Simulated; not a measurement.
TiGe2N4 in 7 trial structures

TiGe2N4 was placed in 7 structures, borrowed from other compounds or built from prototypes, and relaxed with PBEsol and then r2SCAN+rVV10 in a PAW code, symmetry kept. Energies are static, from a final single point; gaps are the least over its mesh and special points. Simulated, non-magnetic, generated structures, which need not be known phases.

| start | ends in | volume (Å³/atom) | energy, r2SCAN+rVV10 (meV/atom) | gap, r2SCAN+rVV10 (eV) | shaken (PBEsol) |
| --- | --- | --- | --- | --- | --- |
| CdGa2S4 type (No. 82) | I-4 | 12.55 | 168 | 2.28 | returns (7 atoms) |
| TiCr2S4 type (No. 12) | C2/m | 11.79 | 139 | 1.68 | falls 9 meV |
| CdIn2Se4 type (No. 111) | P-42m | 12.20 | 217 | 1.77 | returns (7 atoms) |
| MnGa2S4 type (No. 82) | I-4 | 12.55 | 168 | 2.28 | returns (7 atoms) |
| MgIn2Se4 type (No. 166) | R-3m | 11.21 | 0 | 1.19 | distorts, same energy |
| SrAl2Te4 type (No. 97) | I422 | 10.71 | 753 | unsettled | falls 577 meV |
| CaY2Te4 type (No. 10) | P2/m | 10.12 | 402 | 0.31 | falls 105 meV |

Energies count from the lowest cell; the last column tells what a randomly displaced small cell does when relaxed without symmetry, which tests only the distortions that fit it.

Of the symmetric cells the lowest is the one started from MgIn2Se4 type (No. 166), which ends in R-3m (No. 166), 139 meV an atom below the next (TiCr2S4 type (No. 12)). Other structures, not tried here, could lie lower.

The start from MnGa2S4 type (No. 82) relaxes into the same structure as CdGa2S4 type (No. 82). The cells shaken are PBEsol's, whose volumes can differ from those tabled by ten per cent. The falls are PBEsol's, in meV an atom on the shaken cell's own mesh; a cell that falls isn't a minimum, and its place in the table may change once it distorts.

The cells in order of energy (the first three):
- MgIn2Se4 type (No. 166): R-3m, 11.21 Å³ an atom. Ti has 6 N at 2.06 Å and 6 Ti at 3.05 Å; Ge has 4 N at 1.85 Å; N has 3 Ge at 1.85 Å; N has 1 Ge at 1.85 Å and 3 Ti at 2.06 Å.
- TiCr2S4 type (No. 12): C2/m, 11.79 Å³ an atom. Ti is surrounded by 6 N at 2.02–2.18 Å; Ge is surrounded by 4 N at 1.76–1.98 Å; N is surrounded by 1 Ge at 1.76 Å and 2 Ti at 2.02 Å; N is surrounded by 3 Ge at 1.88–1.98 Å and 1 Ti at 2.18 Å.
- CdGa2S4 type (No. 82): I-4, 12.55 Å³ an atom. Around Ti lie 4 N at 1.93 Å; around Ge lie 4 N at 1.84 Å; around Ge lie 4 N at 1.87 Å; around N lie 2 Ge at 1.84–1.87 Å and 1 Ti at 1.93 Å.

The lowest symmetric cell:
```
CELL_PARAMETERS angstrom
1.52566 0.88084 9.72834
-1.52566 0.88084 9.72834
0.00000 -1.76168 9.72834
ATOMIC_POSITIONS crystal
Ti 0.00000 0.00000 0.00000
Ge 0.76703 0.76703 0.76703
Ge 0.23297 0.23297 0.23297
N 0.87989 0.87989 0.87989
N 0.70348 0.70348 0.70348
N 0.12011 0.12011 0.12011
N 0.29652 0.29652 0.29652
```

Spin-orbit coupling is left out.

Wall time of the runs with 7 atoms in the input: r2SCAN+rVV10 single point (7 runs), 12 to 24 s each; PBEsol relaxation (14 runs), 20 s to 3.9 min each; r2SCAN+rVV10 relaxation (7 runs), 29 s to 3.4 min each. They ran on 4 threads of Arm Neoverse V1 or Arm Neoverse V2. Launch command: `dft run input.yaml --threads 4 --pin off --max-ram 4608MiB --backend cpu --events-out ev --progress --plain --runs-dir out`. The times give a sense of scale, and aren't a controlled comparison. The hosts were shared with other jobs. The program was a development build.
